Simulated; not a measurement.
A trial structure of Sn3TeS2 was built thus: species swapped into a database cell of Dy2Ga3Ni (P3m1, No. 156), with S on the Dy sites, Sn on the Ga sites and Te on the Ni sites. Its size is a rough estimate.

```
Sn Te S
1.0
     4.81888    0.00000    0.00000
    -2.40944    4.17327    0.00000
     0.00000    0.00000    8.43554
Sn Te S
3 1 2
Direct
  0.33333 0.66667 0.01489
  0.33333 0.66667 0.46135
  0.00000 0.00000 0.54211
  0.00000 0.00000 0.97134
  0.66667 0.33333 0.77397
  0.66667 0.33333 0.23634
```

Computed with DFT PBE, scalar-relativistic, plane waves, PAW. Cutoff 420 eV, Gaussian smearing, Γ-centred meshes. Cell and atoms relax first on a coarse mesh, the cell is then made exact in the group found at 0.06 to 0.08 Å, and last on a converged mesh; the steps can't lower the symmetry of their start. No spin polarisation.

A guess keeps its type if space group and coordination stay and the shape of the cell changes little (axis ratios within about 15 %, angles within 6°); the volume may change.

**Question.** Does it keep its structure type, or change into something else?

**Answer.** It doesn't keep its type. The symmetry stays P3m1 (No. 156). The volume per atom grows by 19.8 %, from 28.3 to 33.9 Å³. The shortest distance goes from 2.81 Å (Sn–Te) to 2.65 Å (Sn–S). The ratio c/a of the conventional cell changes by a factor of 2.05. Counting neighbours within 15 % of an atom's shortest distance, the start has S 9/12, Sn 3, Te 3 and the end S 3, Sn 3, Te 3. In detail, at the end Sn on its first site has 3 Te at 2.91 Å; Te has 3 Sn at 2.91 Å; S on its first site is surrounded by 3 Sn at 2.65 Å; 3 more sites not described.

```
CELL_PARAMETERS angstrom
4.03229 0.00000 0.00000
-2.01614 3.49207 0.00000
0.00000 0.00000 14.43504
ATOMIC_POSITIONS crystal
Sn 0.33333 0.66667 0.06999
Sn 0.33333 0.66667 0.41015
Sn 0.00000 0.00000 0.58070
Te 0.00000 0.00000 0.94897
S 0.66667 0.33333 0.66895
S 0.66667 0.33333 0.32124
```

Formation energies are uncorrected and refer to the elements' standard structures at the same level. The references include grey tin.

**Question.** At what energy does it end?

**Answer.** −0.301 eV/atom.

The last run used a 12×12×4 mesh (in the run's order of axes) for its 6-atom cell and Gaussian smearing of 0.01 eV. Weakly bound directions are ill-defined at this level, which has no dispersion term. Spin–orbit coupling, which can matter for Te, is left out. The reference forms of S and Te are held partly by dispersion forces, which this level lacks. Symmetry constrained the relaxation, so the result can be a saddle point. Another cell of the same search, in Cm, lies 55 meV/atom lower, so this cell isn't the stable form at this level.

In counts of neighbours, a slash parts the counts of unlike sites.

Timing: 4 of the runs behind this (inputs of 6 atoms; 1 unconverged or failed) lasted 83 s to 8.7 min of wall time each, on 1 to 4 threads of Arm Neoverse V2. Launch command of the longest: `dft run input.yaml --threads 1 --pin off --max-ram 2560MiB --backend cpu --events-out ev --progress --plain --runs-dir out`. The hosts were shared with other jobs. The program was a development build.
